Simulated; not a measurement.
# Structure optimisation: chromium, A15

Method: DFT, LDA (PW92), plane waves (420 eV) with PAW, scalar-relativistic. (PAW data from PBE, frozen cores regenerated.)

k-point mesh 6×6×6, Fermi-Dirac smearing 0.05 eV, starting moments 1.50 ×8 μB. Cell and atoms relax.

Starting structure:

```
Cr
1.0
     4.57791    0.00000    0.00000
     0.00000    4.57791    0.00000
     0.00000    0.00000    4.57791
Cr
8
Direct
  0.00000 0.00000 0.00000
  0.50000 0.50000 0.50000
  0.25000 0.00000 0.50000
  0.75000 0.00000 0.50000
  0.50000 0.25000 0.00000
  0.50000 0.75000 0.00000
  0.00000 0.50000 0.25000
  0.00000 0.50000 0.75000
```

Q: What cell does the relaxation end in?

A: Pm-3n with a = 4.447 Å; 10.99 Å³ per atom against 11.99 at the start (-8.3 %).

Q: How much energy does the relaxation gain?

A: 71.3 meV per atom.

Q: Which magnetic state does it end in?

A: non-magnetic.

Time and hardware: the run behind this (8 atoms in its input) took 1.9 min of wall time on 2 threads (processor not recorded). The program was a development build.
